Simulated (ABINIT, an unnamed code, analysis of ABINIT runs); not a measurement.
# Reproducing a measured vacancy formation: monovacancy in Pt (ABINIT)

Subject: monovacancy in Pt. Wanted: its vacancy formation, in one set-up (PBE, JTH 2.0 PBE, 32-site cell, PBE lattice, k: the zone centre alone, start relaxed with the unnamed code). The model is a cell of 32 host atoms with 1 Pt taken out. The formation energy is the energy of the cell with the vacancy less that of the same number of atoms in the perfect cell.

What was measured. Vacancy formation energy: 1.35 eV (quoted in “Nonuniversal structure of point defects in face-centered cubic metals”, 2021, Pui-Wai Ma and S. L. Dudarev, quoting earlier work (1991)). Vacancy formation energy: 1.32 eV, by positron annihilation (source inferred, footnote marker illegible) (quoted in “Vacancy-formation energies for fcc and bcc transition metals”, 1995, T. Korhonen, M. J. Puska, R. M. Nieminen, quoting earlier work (1987)). The runs below try to reproduce this.

Program: ABINIT 10.8.3. Level of theory: ABINIT plane-wave DFT, PBE, JTH 2.0 PBE potentials; relaxation of all atoms of a defect supercell. Results are calculated unless marked as measured.

## Step 1: Starting point

The cell holds 31 atoms: 31 Pt. Cell: a = 7.947 Å, b = 7.947 Å, c = 7.947 Å, α = 90.0°, β = 90.0°, γ = 90.0°. It derives from Pt (space group Fm-3m). Nearest the centre at fractional (0.500, 0.500, 0.500): Pt8 at 2.73 Å, Pt11 at 2.73 Å, Pt15 at 2.73 Å, Pt18 at 2.73 Å, Pt22 at 2.73 Å, Pt24 at 2.73 Å, Pt26 at 2.73 Å, Pt16 at 2.73 Å.

The host's primitive cell comes from a first run (ABINIT plane-wave DFT, PBE, JTH 2.0 PBE potentials; relaxation of cell and atoms of a defect-free cell): vectors of 2.810, 2.810 and 2.810 Å. That is 15.68 Å³ an atom, 4.0 % over the diffraction cell's volume. The supercell is built on it.

This program's steps are dear, so the start below was first relaxed with the unnamed code (plane-wave PAW DFT, PBE; 12 s).

## Step 2: Relaxation, charge 0

Every later number rests on the structure around the defect, so the atoms are relaxed at the host's lattice first.

run.abi

```
# monovacancy in Pt
acell 3*1.0 Angstrom
rprim
     7.946722065    0.000000000    0.000000000
     0.000000000    7.946722065    0.000000000
     0.000000000    0.000000000    7.946722065
natom 31
ntypat 1
znucl 78
typat 1 1 1 1 1 1 1 1 1 1 1 1 1 1 1 1 1 1 1 1 1 1 1 1 1 1 1 1 1 1 1
xred
     0.000000000    0.000000000    0.000000000
     0.000000000    0.252496039    0.252496039
     0.252496039    0.000000000    0.252496039
     0.252496039    0.252496039    0.000000000
     0.000000000    0.000000000    0.500000000
     0.000000000    0.252496039    0.747503961
     0.252496039    0.000000000    0.747503961
     0.256714780    0.256714780    0.500000000
     0.000000000    0.500000000    0.000000000
     0.000000000    0.747503961    0.252496039
     0.256714780    0.500000000    0.256714780
     0.252496039    0.747503961    0.000000000
     0.000000000    0.500000000    0.500000000
     0.000000000    0.747503961    0.747503961
     0.256714780    0.500000000    0.743285220
     0.256714780    0.743285220    0.500000000
     0.500000000    0.000000000    0.000000000
     0.500000000    0.256714780    0.256714780
     0.747503961    0.000000000    0.252496039
     0.747503961    0.252496039    0.000000000
     0.500000000    0.000000000    0.500000000
     0.500000000    0.256714780    0.743285220
     0.747503961    0.000000000    0.747503961
     0.743285220    0.256714780    0.500000000
     0.500000000    0.500000000    0.000000000
     0.500000000    0.743285220    0.256714780
     0.743285220    0.500000000    0.256714780
     0.747503961    0.747503961    0.000000000
     0.500000000    0.743285220    0.743285220
     0.743285220    0.500000000    0.743285220
     0.743285220    0.743285220    0.500000000
pseudos "Pt.xml"
ecut 17.2
pawecutdg 40.0
kptopt 0
nkpt 1
kpt 0 0 0
nsym 1
chkprim 0
nband 224
occopt 4
tsmear 0.1 eV
nstep 100
diemac 1000000.0
tolrff 0.02
ionmov 22
ntime 70
tolmxf 3.9e-04
paral_kgb 1
npband 4
npfft 1
np_spkpt 1
bandpp 56
wfoptalg 114
iomode 3
prtwf 0
prteig 0
prtebands 0
prtden 0
```

Command:

```bash
OMP_NUM_THREADS=1 mpirun -n 4 abinit run.abi > run.log
```

Numbers of over 12 decimals in the logs are rounded to 6 here.

Log:

```text
Symmetries : space group P1 (#  1); Bravais aP (primitive triclinic)
================================================================================
 Values of the parameters that define the memory need of the present run
     intxc =       0    ionmov =      22      iscf =      17    lmnmax =      18
     lnmax =       6     mgfft =      60  mpssoang =       3    mqgrid =    4276
     natom =      31  nloc_mem =       2    nspden =       1   nspinor =       1
    nsppol =       1      nsym =       1    n1xccc =       1    ntypat =       1
    occopt =       4   xclevel =       2
-    mband =         224        mffmem =           1         mkmem =           1
       mpw =        1440          nfft =      216000          nkpt =           1
Pmy_natom=         8
 PAW method is used; the additional fine FFT grid is defined by:
   mgfftf=        90    nfftf =    729000
================================================================================
  Rough estimation (10% accuracy) of disk space for files :
_ WF disk file :      4.924 Mbytes ; DEN or POT disk file :      5.564 Mbytes.
================================================================================

--------------------------------------------------------------------------------
------------- Echo of variables that govern the present computation ------------
--------------------------------------------------------------------------------
-
- outvars: echo of selected default values
-   iomode0 =  0 , fftalg0 =312 , wfoptalg0 = 10
-
- outvars: echo of global parameters not present in the input file
-  max_nthreads =    1
-
 -outvars: echo values of preprocessed input variables --------
-          iomode           3
            acell      1.8897261259E+00  1.8897261259E+00  1.8897261259E+00 Bohr
              amu      1.95080000E+02
           bandpp          56
          chkprim           0
     densfor_pred           6
             ecut      1.72000000E+01 Hartree
-          fftalg         312
           ionmov          22
           istwfk        2
              ixc     -101130
           kptopt           0
            natom          31
            nband         224
            ngfft          60      60      60
          ngfftdg          90      90      90
             nkpt           1
-          npband           4
            nstep         100
             nsym           1
            ntime          70
           ntypat           1
              occ      2.000000  2.000000  2.000000  2.000000  2.000000  2.000000
                       2.000000  2.000000  2.000000  2.000000  2.000000  2.000000
                       2.000000  2.000000  2.000000  2.000000  2.000000  2.000000
                       2.000000  2.000000  2.000000  2.000000  2.000000  2.000000
                       2.000000  2.000000  2.000000  2.000000  2.000000  2.000000
                       2.000000  2.000000  2.000000  2.000000  2.000000  2.000000
                       2.000000  2.000000  2.000000  2.000000  2.000000  2.000000
                       2.000000  2.000000  2.000000  2.000000  2.000000  2.000000
                       2.000000  2.000000  2.000000  2.000000  2.000000  2.000000
                       2.000000  2.000000  2.000000  2.000000  2.000000  2.000000
                       2.000000  2.000000  2.000000  2.000000  2.000000  2.000000
                       2.000000  2.000000  2.000000  2.000000  2.000000  2.000000
                       2.000000  2.000000  2.000000  2.000000  2.000000  2.000000
                       2.000000  2.000000  2.000000  2.000000  2.000000  2.000000
                       2.000000  2.000000  2.000000  2.000000  2.000000  2.000000
                       2.000000  2.000000  2.000000  2.000000  2.000000  2.000000
                       2.000000  2.000000  2.000000  2.000000  2.000000  2.000000
[...]
0.000000  0.000000
           occopt           4
        optforces           1
        paral_kgb           1
        pawecutdg      4.00000000E+01 Hartree
           prtden           0
        prtebands           0
           prteig           0
            prtwf           0
            rprim      7.9467220650E+00  0.0000000000E+00  0.0000000000E+00
                       0.0000000000E+00  7.9467220650E+00  0.0000000000E+00
                       0.0000000000E+00  0.0000000000E+00  7.9467220650E+00
          spgroup           1
           tolmxf      3.90000000E-04
           tolrff      2.00000000E-02
           tsmear      3.67493222E-03 Hartree
            typat      1  1  1  1  1  1  1  1  1  1  1  1  1  1  1  1  1  1  1  1
                       1  1  1  1  1  1  1  1  1  1  1
           useylm           1
         wfoptalg         114
           xangst      0.0000000000E+00  0.0000000000E+00  0.0000000000E+00
                       0.0000000000E+00  2.0065158444E+00  2.0065158444E+00
                       2.0065158444E+00  0.0000000000E+00  2.0065158444E+00
                       2.0065158444E+00  2.0065158444E+00  0.0000000000E+00
                       0.0000000000E+00  0.0000000000E+00  3.9733610325E+00
                       0.0000000000E+00  2.0065158444E+00  5.9402062206E+00
                       2.0065158444E+00  0.0000000000E+00  5.9402062206E+00
                       2.0400410066E+00  2.0400410066E+00  3.9733610325E+00
                       0.0000000000E+00  3.9733610325E+00  0.0000000000E+00
                       0.0000000000E+00  5.9402062206E+00  2.0065158444E+00
                       2.0400410066E+00  3.9733610325E+00  2.0400410066E+00
                       2.0065158444E+00  5.9402062206E+00  0.0000000000E+00
                       0.0000000000E+00  3.9733610325E+00  3.9733610325E+00
                       0.0000000000E+00  5.9402062206E+00  5.9402062206E+00
                       2.0400410066E+00  3.9733610325E+00  5.9066810584E+00
[...]
xcart      0.0000000000E+00  0.0000000000E+00  0.0000000000E+00
[...]
xred      0.0000000000E+00  0.0000000000E+00  0.0000000000E+00
[...]
znucl       78.00000

================================================================================

 chkinp: Checking input parameters for consistency.

================================================================================
== DATASET  1 ==================================================================

iteration_state: {dtset: 1, }
dimensions: {natom: 31, nkpt: 1, mband: 224, nsppol: 1, nspinor: 1, nspden: 1, mpw: 1440, }
cutoff_energies: {ecut:  17.2, pawecutdg:  40.0, }
[...]
0.04762    0.04762    0.05261    0.06466    0.06466    0.06800    0.07411    0.07411
   0.07411    0.09792    0.09792    0.09792    0.09930    0.09930    0.09930    0.10001
   0.10001    0.10001    0.10001    0.10001    0.10730    0.10730    0.10730    0.10937
   0.11106    0.11255    0.11255    0.11510    0.11510    0.12264    0.12264    0.12265
   0.13532    0.13532    0.13532    0.13776    0.13776    0.13776    0.13793    0.13793
   0.13935    0.14112    0.14112    0.14112    0.14153    0.14153    0.14153    0.14185
   0.14453    0.14453    0.14453    0.14571    0.14571    0.14571    0.15215    0.15215
   0.15215    0.15602    0.15602    0.15602    0.15811    0.15811    0.15811    0.15854
   0.15992    0.15992    0.16111    0.16111    0.16111    0.16420    0.16420    0.16420
   0.16789    0.16789    0.16789    0.18199    0.18199    0.19707    0.19872    0.19872
   0.19872    0.19896    0.19896    0.19896    0.20251    0.20251    0.20988    0.20988
   0.20988    0.21172    0.21172    0.21172    0.21240    0.21240    0.21240    0.21312
   0.22332    0.22332    0.22369    0.22369    0.22369    0.22415    0.22415    0.22415
   0.22489    0.22489    0.22489    0.22539    0.22539    0.22539    0.23203    0.23337
   0.23337    0.23337    0.23379    0.23379    0.23672    0.23672    0.23672    0.24002
[...]
occupation numbers for kpt#   1
[...]
0.00094    0.00094    0.00094    0.00078    0.00042    0.00042    0.00000    0.00000
   0.00000    0.00000    0.00000    0.00000    0.00000    0.00000    0.00000    0.00000
   0.00000    0.00000    0.00000    0.00000    0.00000    0.00000    0.00000    0.00000
   0.00000    0.00000    0.00000    0.00000    0.00000    0.00000    0.00000    0.00000
   0.00000    0.00000    0.00000    0.00000    0.00000    0.00000    0.00000    0.00000
   0.00000    0.00000    0.00000    0.00000    0.00000    0.00000    0.00000    0.00000
   0.00000    0.00000    0.00000    0.00000    0.00000    0.00000    0.00000    0.00000
   0.00000    0.00000    0.00000    0.00000    0.00000    0.00000    0.00000    0.00000

iteration_state     : {dtset: 1, itime: 1, icycle: 1, }
comment             : Components of total free energy in Hartree
kinetic             :  2.52283530378719E+02
hartree             :  7.42112583900648E+01
xc                  : -9.00567262260380E+01
Ewald energy        : -9.29666984040733E+02
psp_core            :  9.05010901375784E+01
local_psp           : -3.09382169807355E+02
PAW spherical_terms :  7.44939941044961E+01
internal            : -8.37616007063268E+02
'-kT*entropy'       :  2.15598830204432E-04
total_energy        : -8.37615791464438E+02
total_energy_eV     : -2.27926868272719E+04

iteration_state     : {dtset: 1, itime: 1, icycle: 1, }
comment             : '"Double-counting" decomposition of free energy'
band_energy         :  5.40316610539482E+01
Ewald energy        : -9.29666984040733E+02
psp_core            :  9.05010901375784E+01
xc_dc               : -5.96871758214398E+01
PAW spherical_terms :  7.20564467871566E+00
internal            : -8.37615763991931E+02
'-kT*entropy'       :  2.15598830204432E-04
total_energy_dc     : -8.37615548393101E+02
total_energy_dc_eV  : -2.27926802129639E+04

iteration_state     : {dtset: 1, itime: 1, icycle: 1, }
comment             : 'Components of total free energy, including PAW core contributions'
Total energy        : -5.70825864889845E+05
Total energy DC     : -5.70825864646773E+05
Total energy (eV)   : -1.55329630887137E+07
Total energy DC (eV): -1.55329630820994E+07

 Cartesian components of stress tensor (hartree/bohr^3)
  sigma(1 1)=  2.89453988E-04  sigma(3 2)=  3.02052505E-09
  sigma(2 2)=  2.89457619E-04  sigma(3 1)=  1.22215546E-09
  sigma(3 3)=  2.89459057E-04  sigma(2 1)= -6.78642563E-09

-Cartesian components of stress tensor (GPa)         [Pressure= -8.5161E+00 GPa]
- sigma(1 1)=  8.51603033E+00  sigma(3 2)=  8.88669151E-05
- sigma(2 2)=  8.51613717E+00  sigma(3 1)=  3.59570551E-05
- sigma(3 3)=  8.51617947E+00  sigma(2 1)= -1.99663535E-04

== END DATASET(S) ==============================================================
================================================================================

 -outvars: echo values of variables after computation  --------
-          iomode           3
            acell      1.8897261259E+00  1.8897261259E+00  1.8897261259E+00 Bohr
              amu      1.95080000E+02
           bandpp          56
          chkprim           0
     densfor_pred           6
             ecut      1.72000000E+01 Hartree
           etotal     -8.3761554839E+02
            fcart      3.7864802371E-09  8.0647948680E-09 -4.3895137119E-08
[...]
-          fftalg         312
           ionmov          22
           istwfk        2
              ixc     -101130
           kptopt           0
            natom          31
            nband         224
            ngfft          60      60      60
          ngfftdg          90      90      90
             nkpt           1
-          npband           4
            nstep         100
             nsym           1
            ntime          70
           ntypat           1
              occ      2.000000  2.000000  2.000000  2.000000  2.000000  2.000000
[...]
0.000000  0.000000  0.000000  0.000000  0.000000  0.000000
                       0.000000  0.000000  0.000000  0.000000  0.000000  0.000000
                       0.000000  0.000000  0.000000  0.000000  0.000000  0.000000
                       0.000000  0.000000  0.000000  0.000000  0.000000  0.000000
                       0.000000  0.000000  0.000000  0.000000  0.000000  0.000000
                       0.000000  0.000000  0.000000  0.000000  0.000000  0.000000
                       0.000000  0.000000  0.000000  0.000000  0.000000  0.000000
                       0.000000  0.000000  0.000000  0.000000  0.000000  0.000000
                       0.000000  0.000000
           occopt           4
        optforces           1
        paral_kgb           1
        pawecutdg      4.00000000E+01 Hartree
           prtden           0
        prtebands           0
           prteig           0
            prtwf           0
            rprim      7.9467220650E+00  0.0000000000E+00  0.0000000000E+00
[...]
spgroup           1
           strten      2.8945398753E-04  2.8945761911E-04  2.8945905681E-04
[...]
tolmxf      3.90000000E-04
           tolrff      2.00000000E-02
           tsmear      3.67493222E-03 Hartree
            typat      1  1  1  1  1  1  1  1  1  1  1  1  1  1  1  1  1  1  1  1
                       1  1  1  1  1  1  1  1  1  1  1
           useylm           1
         wfoptalg         114
           xangst      0.0000000000E+00  0.0000000000E+00  0.0000000000E+00
[...]
xcart      0.0000000000E+00  0.0000000000E+00  0.0000000000E+00
[...]
xred      0.0000000000E+00  0.0000000000E+00  0.0000000000E+00
[...]
7.4328522000E-01  2.5671478000E-01  5.0000000000E-01
                       5.0000000000E-01  5.0000000000E-01  0.0000000000E+00
                       5.0000000000E-01  7.4328522000E-01  2.5671478000E-01
                       7.4328522000E-01  5.0000000000E-01  2.5671478000E-01
                       7.4750396100E-01  7.4750396100E-01  0.0000000000E+00
                       5.0000000000E-01  7.4328522000E-01  7.4328522000E-01
                       7.4328522000E-01  5.0000000000E-01  7.4328522000E-01
                       7.4328522000E-01  7.4328522000E-01  5.0000000000E-01
            znucl       78.00000

================================================================================

 The spacegroup number, the magnetic point group, and/or the number of symmetries
 have changed between the initial recognition based on the input file
 and a postprocessing based on the final acell, rprim, and xred.
 More details in the log file.
[key lines of the parts left out:]
pressure_GPa:  -8.5161E+00
```

It took 2.4 min on 4 MPI ranks of Arm Neoverse V2, shared host; peak memory 1.5 GiB.

The run converged, but on settings that a careful run would not use, so its numbers are not the defect's.

[end of part 1 of 2]

[Logs are printed without paths, hosts, clocks, repeated set-up lines and the standing remarks that a program may print on its own settings, such as how far it seeks lower states.]

[Hosts, paths, dates, database ids (printed as entryN), source tags and the programs' standing remarks are cut or masked in the printed files.]

[For some hosts the program warned that the k-mesh of the response run may be too coarse for force constants and the static dielectric constant; such warnings are not shown here.]
